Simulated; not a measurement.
TlCl built on the rocksalt prototype, relaxed with r2SCAN. Space group Fm-3m (No. 225), cubic; a = 6.433 Å in the conventional setting, 33.27 Å³ an atom. Around Tl lie 6 Cl at 3.22 Å; around Cl lie 6 Tl at 3.22 Å.

The axes x, y and z are those of this cell:
```
Tl Cl
1.0
     0.00000    3.21636    3.21636
     3.21636    0.00000    3.21636
     3.21636    3.21636    0.00000
Tl Cl
1 1
Direct
  0.00000 0.00000 0.00000
  0.50000 0.50000 0.50000
```

Unstrained: With PBE the gap is 2.408 eV and direct, at L. r2SCAN gives a direct gap of 2.712 eV at L. The HSE06 gap is direct at L: 3.158 eV. Meshes: PBE 8×8×8, r2SCAN 8×8×8, HSE06 6×6×6. Strains are changes of length per length, and xy shears are angles. After each strain the atoms were relaxed again with r2SCAN within the symmetry that the strain leaves, so tilts or polar shifts that break it weren't tested; points keep the names that they have in the unstrained zone. These are computed values for a spin-unpolarised cell that may be hypothetical; none is a measurement.

Question: Apply xy shear, engineering strain (angle) +5.25 %. How far does the gap move, against the unstrained cell?

Answer: PBE: the gap goes from 2.408 to 2.308 eV (-0.100 eV); it turns from direct (L) to indirect (L → L [(0, -1/2, 0)]). r2SCAN: the gap goes from 2.712 to 2.605 eV (-0.107 eV); it turns from direct (L) to indirect (L → L [(0, -1/2, 0)]). HSE06: the gap goes from 3.158 to 3.052 eV (-0.106 eV); it turns from direct (L) to indirect (L → L [(0, -1/2, 0)]). The r2SCAN energy rises by 0.8 meV an atom.

Question: Apply isotropic -2.76 % on every length. How far does the gap move, against the unstrained cell?

Answer: PBE: the gap goes from 2.408 to 2.086 eV (-0.322 eV). r2SCAN: the gap goes from 2.712 to 2.374 eV (-0.338 eV). HSE06: the gap goes from 3.158 to 2.782 eV (-0.376 eV). The r2SCAN energy rises by 18.2 meV an atom.

Question: One strain changed the r2SCAN stress by xx +2.74, yy +0.43, zz +0.43 GPa (compression positive) and the gap by -0.181 eV (PBE), -0.191 eV (r2SCAN), -0.210 eV (HSE06). Which kind of strain was it, and roughly how large?

Answer: Uniaxial -4.2 % along x, other directions held. The pattern of the stress gives the kind; the size needs the stiffness, so it is an estimate.

Spin-orbit coupling is left out; in compounds of Pb, Bi, Tl or Hg it can lower a gap by up to about 1 eV, split its edges or invert the bands.

The meshes of the hybrids are coarse, so their gaps aren't converged to the digits shown.

Wall time of the runs with 2 atoms in the input: PBE single point (4 runs), 0.66 to 6 s each; r2SCAN single point (4 runs), 1.7 to 15 s each; HSE06 single point (4 runs), 29 s to 5.2 min each. They ran on 2 to 4 threads (processor not recorded). Launch command of the longest: `dft run input.yaml --threads 2 --pin off --max-ram 2211MiB --backend cpu --events-out ev --progress --plain --runs-dir out`. Each time covers all that its run computed. The program was a development build.
